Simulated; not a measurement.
## Structure search for Hg2P

These are results of DFT PBE, scalar-relativistic, plane waves, PAW, not measurements. All cells share a 420 eV cutoff and Γ-centred k meshes spaced at most about 0.3 Å⁻¹ (about 0.25 or finer for metals, 2π included). No spin polarisation.

The zero of energy is the elements' standard structures at the same level; no fitted shifts are applied. The references include black phosphorus and crystalline Hg.

These are static total energies at zero pressure. Only the structures computed here compete, so a lower one can exist. These runs have no spin–orbit coupling, which can matter for Hg. In P4/mmm, Fm-3m an odd number of electrons in the primitive cell allows no gap without spin; a larger cell or a magnetic state could open one. The reference form of P is held partly by dispersion forces, which this level lacks.

Invented guesses were relaxed alike, and ends that match in structure were merged. ΔE counts from the first row. Coordination counts P atoms around Hg (those within 1.25 times the shortest such distance or 1.15 times the sum of covalent radii; the shortest distance is added where it is long for a bond; a slash parts the counts of unlike sites). The ends were matched against large subsets of the Crystallography Open Database and the Materials Project, so a missing match doesn't prove that a structure is unreported.

```
#                              reached from                     type and space group  atoms  Å³/atom     coordination  ΔE (meV/atom)  gap on mesh (eV)  in databases
1                     marcasite type (Pnnm)                anti-CaCl2, Pnnm (No. 58)      6     24.9             Hg 3              0              0.00      no match
2  Cu2Sb type (P4/nmm), changed on relaxing                         P4/mmm (No. 123)      3     26.1           Hg 2/4             14              0.00      no match
3       anti-beta-cristobalite type (Fd-3m)  anti-beta-cristobalite, Fd-3m (No. 227)      6     70.3             Hg 2             72              0.00      no match
4                        In2Pt type (Fm-3m)           anti-fluorite, Fm-3m (No. 225)      3     24.2  Hg 4 from 2.9 Å            117              0.00      no match
```

The lowest: Space group Pnnm (No. 58), orthorhombic, a = 5.646 Å, b = 6.464 Å, c = 4.092 Å. Hg has 3 P at 2.65–2.73 Å and 1 Hg at 3.08 Å; P is surrounded by 6 Hg at 2.65–2.73 Å. Its energy over the elements is +0.23 eV/atom. It can't be a ground state, since the elements alone are lower. An observed structure of this formula, if there is one, may be missing.

```cif
data_structure
_symmetry_space_group_name_H-M 'P 1'
_symmetry_Int_Tables_number 1
_cell_length_a 5.6457
_cell_length_b 6.4638
_cell_length_c 4.0916
_cell_angle_alpha 90.000
_cell_angle_beta 90.000
_cell_angle_gamma 90.000
_cell_volume 149.32
loop_
_atom_site_label
_atom_site_type_symbol
_atom_site_fract_x
_atom_site_fract_y
_atom_site_fract_z
_atom_site_occupancy
Hg1 Hg 0.22192 0.36156 0.00000 1
Hg2 Hg 0.77808 0.63844 0.00000 1
Hg3 Hg 0.72192 0.13844 0.50000 1
Hg4 Hg 0.27808 0.86156 0.50000 1
P1 P 0.00000 0.00000 0.00000 1
P2 P 0.50000 0.50000 0.50000 1
```

The second: Space group P4/mmm (No. 123), tetragonal, a = 3.828 Å, c = 5.345 Å. Around Hg on its first site lie 4 P at 2.71 Å; Hg on its second site has 2 P at 2.67 Å; P has 6 Hg at 2.67–2.71 Å. Counting P atoms around Hg, the first has Hg 3 and the second has Hg 2/4. Cells relaxed within their symmetry can be saddle points. Some types were kept out of the candidates beforehand, so the set may lack a known form.
